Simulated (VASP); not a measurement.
Wanted: the native input for a VASP 6.6.1 run.

```
Task                   : relaxation of cell and atoms
Functional             : PBE
Potentials or basis    : VASP PAW PBE potentials, release 64 (Ti_sv, Se)
Cutoff                 : 520 eV
k mesh                 : 3 × 3 × 3
Occupations            : gaussian, width 0.15 eV
Spin                   : no spin polarisation
Further INCAR settings : PREC = Normal; ALGO = Fast; EDIFF = 0.0001; IBRION = 2; EDIFFG = -0.08; NSW = 24; ISIF = 3
```

The structure of Ti2Se3 lies in POSCAR:

```
Ti2Se3
1.0
    4.8313616400      0.0000000000      0.0000000000
    0.0000000000      4.8313616400      0.0000000000
    0.0000000000      0.0000000000      5.5537589200
Ti Se
2 3
Direct
    0.5000000000      0.5000000000      0.7822617900
    0.5000000000      0.5000000000      0.2177382100
    0.0000000000      0.0000000000      0.5000000000
    0.0000000000      0.5000000000      0.0000000000
    0.5000000000      0.0000000000      0.0000000000
```

The cell was built by a generator and needn't be a form met in nature.

One way to write it, as run:

INCAR

```
ALGO = Fast ; EDIFF = 1E-4
EDIFFG = -0.08 ; ENCUT = 520
GGA = PE ; IBRION = 2
ISIF = 3 ; ISMEAR = 0
LASPH = True ; LCHARG = False
LREAL = False ; LWAVE = False
NELM = 60 ; NSW = 24
PREC = Normal ; SIGMA = 0.15
```

KPOINTS

```
k-points
0
Gamma
  3 3 3
```

Potentials or basis: VASP PAW PBE potentials, release 64 (Ti_sv, Se).

Run with:

```bash
$ cat potpaw_PBE.64/Ti_sv/POTCAR potpaw_PBE.64/Se/POTCAR > POTCAR
$ mpirun -np 1 vasp_std > vasp.out
```

It gave:

- Relaxed volume: 19.59 Å³/atom
- Relaxed cell: a = 3.987 Å, b = 3.987 Å, c = 6.162 Å, α = 90.00°, β = 90.00°, γ = 90.00°
- Space group after relaxing (to 0.05 Å): P4/mmm (No. 123)
- Energy gained by relaxing: 339.1 meV/atom
- Ionic steps: 20
- Pressure after relaxing: -0.3 GPa
- Largest force after relaxing: 0.037 eV/Å
- Band gap on the k mesh: none (metal or under the smearing width)

Caveat: the k mesh is coarse (spacing up to 0.43 Å⁻¹), so the values aren't converged; the volume moved by over 15 % at a fixed basis, so the end points are rough; the relaxation stopped at a loose force limit of 0.08 eV/Å, so its end isn't a converged minimum.

It took 4 min on 1 thread of Intel(R) Xeon(R) Platinum 8488C (Sapphire Rapids) (shared host), peak memory 0.18 GiB.
